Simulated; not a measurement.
**Every step of a relaxation of AlAs (wurtzite type)**

DFT, PBE, PAW with the program's default frozen-core files, scalar-relativistic; a Γ-centred 10×10×5 k mesh, Fermi–Dirac smearing of 0.05 eV, no spin polarisation. The run relaxes cell and atoms at a target pressure of 0 GPa.

Command: `dft run input.yaml --threads 1 --pin off --max-ram 3072MiB --backend cpu --events-out ev --progress --plain --runs-dir out` It took 17 s on 1 thread of Intel(R) Xeon(R) 6975P-C (Granite Rapids), on a shared host, peak memory 0.43 GiB.

PAW: frozen-core files, cutoff 420 eV; forces are relaxed below 0.005 eV/Å.

Each step lists its free energy a cell above the last geometry, the pressure, the cell vectors (Å), and Cartesian positions (Å) with forces (eV/Å).

The first step:

```
step 1  dF = 20.91 meV  P = -1.97 GPa
  cell 4.0957 0.0000 0.0000  -2.0479 3.5470 0.0000  0.0000 0.0000 6.6760
  Al 0.0000 2.3647 0.0000   0.0000 0.0000 0.0136
  Al 2.0479 1.1823 3.3380   0.0000 0.0000 0.0136
  As 0.0000 2.3647 2.5102   0.0000 0.0000 -0.0136
  As 2.0479 1.1823 5.8482   0.0000 0.0000 -0.0136
```

Question: Where does the relaxation end, and by which steps?

Answer: After 4 geometries, with conventional a, b, c = 4.042, 4.042, 6.643 Å, at 23.497 Å³/atom (-3.09 % against the start) in space group P6_3mc, with a shortest distance of 2.478 Å. The further steps:
```
step 2  dF = 0.33 meV  P = -0.05 GPa
  cell 4.0386 0.0000 0.0000  -2.0193 3.4975 0.0000  0.0000 0.0000 6.6589
  Al 0.0000 2.3317 0.0080   0.0000 0.0000 -0.0289
  Al 2.0193 1.1658 3.3374   0.0000 0.0000 -0.0289
  As 0.0000 2.3317 2.4957   0.0000 0.0000 0.0289
  As 2.0193 1.1658 5.8252   0.0000 0.0000 0.0289
step 3  dF = 0.01 meV  P = 0.02 GPa
  cell 4.0423 0.0000 0.0000  -2.0212 3.5008 0.0000  0.0000 0.0000 6.6394
  Al 0.0000 2.3338 0.0045   0.0000 0.0000 0.0000
  Al 2.0212 1.1669 3.3242   0.0000 0.0000 0.0000
  As 0.0000 2.3338 2.4919   0.0000 0.0000 0.0000
  As 2.0212 1.1669 5.8116   0.0000 0.0000 0.0000
step 4  dF = 0.00 meV  P = 0.00 GPa
  cell 4.0418 0.0000 0.0000  -2.0209 3.5003 0.0000  0.0000 0.0000 6.6432
  Al 0.0000 2.3336 0.0048   0.0000 0.0000 -0.0006
  Al 2.0209 1.1668 3.3264   0.0000 0.0000 -0.0006
  As 0.0000 2.3336 2.4930   0.0000 0.0000 0.0006
  As 2.0209 1.1668 5.8146   0.0000 0.0000 0.0006
step 5  dF = 0.43 meV  P = -0.01 GPa  (same geometry on a basis chosen anew; earlier energies don't compare to the last digit)
  cell 4.0418 0.0000 0.0000  -2.0209 3.5003 0.0000  0.0000 0.0000 6.6432
  Al 0.0000 2.3336 0.0048   0.0000 0.0000 -0.0006
  Al 2.0209 1.1668 3.3264   0.0000 0.0000 -0.0006
  As 0.0000 2.3336 2.4930   0.0000 0.0000 0.0006
  As 2.0209 1.1668 5.8146   0.0000 0.0000 0.0006
```
